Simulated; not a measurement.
The elements of this relaxed trial crystal are hidden behind letters.

```
lattice vectors (Å)
   0.0000    5.3122    5.7935
   3.1154    0.0000    5.7935
   3.1154    5.3122    0.0000
fractional positions
X 0.0000 0.0000 0.0000
Z 0.0000 0.5000 0.5000
Z 0.5000 0.0000 0.0000
Z 0.6310 0.6310 0.3690
Z 0.3690 0.3690 0.6310
```

Method: DFT PBE, scalar-relativistic, plane waves, PAW. Cutoff 420 eV, Γ-centred 6×6×6 mesh (5-atom cell), Gaussian smearing of 0.10 eV, no spin polarisation.

| Quantity | Value |
| --- | --- |
| Space group | Fmmm (No. 69) |
| Conventional cell | a = 6.231 Å, b = 10.624 Å, c = 11.587 Å |
| Volume per atom | 38.35 Å³ |
| Density | 5.41 g/cm³ |
| Formation energy | +0.04 eV/atom |
| Gap on the 6×6×6 mesh of the 5-atom cell | 0 eV (a metal) |

Energies are uncorrected and count from the elements' standard states at the same level.

Question: X is a p-block element of period 5 and Z is a p-block element of period 5. Which elements are they?

Answer: X = In, Z = Te, so the formula is InTe4. Density times volume gives a mean mass of 5.41 × 38.35/1.6605 = 124.9 u per atom, and this set has 125.0 u. Around In lie 4 Te at 3.47 Å, 4 Te at 3.93 Å and 2 Te at 4.27 Å; Te on a site of symmetry 2/m has 4 Te at 2.99–3.12 Å and 2 In at 3.93 Å; Te on a site of symmetry mm2 has 3 Te at 2.99–3.04 Å, 2 In at 3.47 Å, 6 Te at 4.16–4.32 Å and 1 In at 4.27 Å. Other sets within the hints have nearly the same mass, so mass alone doesn't settle it; this one was computed.

These runs have no spin–orbit coupling, which can matter for Te. An odd number of electrons in the primitive cell allows no gap without spin; a larger cell or a magnetic state could open one. The cell is a metal run without spin; a magnetic state may lie lower. Symmetry constrained the relaxation, so the result can be a saddle point. Another cell of the same search, in R-3m, lies 124 meV/atom lower, so this cell isn't the stable form at this level.

Timing: 3 of the runs behind this (PBE cell relaxation; inputs of 5 atoms) took 60 s to 7.9 min of wall time each, on one thread of Intel Xeon at 2.7 GHz. Launch command: `dft run input.yaml --threads 1 --pin off --max-ram 2560MiB --backend cpu --events-out ev --progress --plain --runs-dir out`. The hosts were shared, and the program was a development build.
